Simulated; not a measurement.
# ¹²¹Sb nuclear quadrupole resonance in Sb2O3

Cell: a structure deposited in the COD whose atoms were relaxed with PBE, the cell held.

Space group Fd-3m:1 (No. 227); a = 11.1519 Å.

| site | Wyckoff | site symmetry | x | y | z |
| --- | --- | --- | --- | --- | --- |
| Sb | 32e | .3m | 0.8836 | 0.8836 | 0.3836 |
| O | 48f | 2.mm | 0.1903 | 0.5000 | 0.0000 |

One atom of each set is listed; the run and its k-mesh use a cell of 20 atoms with edges of 7.89, 7.89, 7.89 Å.

Method: Kohn–Sham DFT, r2SCAN, plane waves and PAW, scalar-relativistic, 500 eV cutoff, Γ-centred 3×3×3 k-points, Fermi–Dirac smearing 0.02 eV.

¹²¹Sb: I = 5/2, Q = -543.0 mb (year-2017 value). Static lattice, zero field.

Q: Predict the zero-field ¹²¹Sb lines of each site.

A: For I = 5/2 and η = 0 the lines are 3|C_Q|/20 and twice that; η pulls their ratio below 2.

```
site  atoms  V_zz (10²¹ V/m²)  C_Q (MHz)     η  line frequencies (MHz)
  Sb      8             -36.8        484  0.00             72.5, 145.1
```

Q: And for ¹²³Sb (I = 7/2, Q = -692.0 mb) on Sb?

A: C_Q scales with Q to 616 MHz, with lines at 44.0, 88.0, 132.1 MHz.

An axis of threefold or higher order runs through Sb, so V_zz lies along it and η is zero.

The largest force is 0.6 eV/Å, so the atoms aren't at the calculated equilibrium and relaxing them would move these values. Without spin–orbit coupling (the program notes it for Sb) the gradients can shift by some per cent, and by up to a factor of two, as the program warns. With these PAW files V_zz is typically within 2 to 3 % of all-electron values, but misses above 10 % occur on Sb.

The run behind this (20 atoms in its input) took 33 s on one thread of Arm Neoverse V1. Launch command: `dft run input.yaml --threads 1 --pin off --max-ram 2560MiB --backend cpu --events-out ev --progress --plain --runs-dir out`. The host was shared, so the time is rough. The program was a development build.
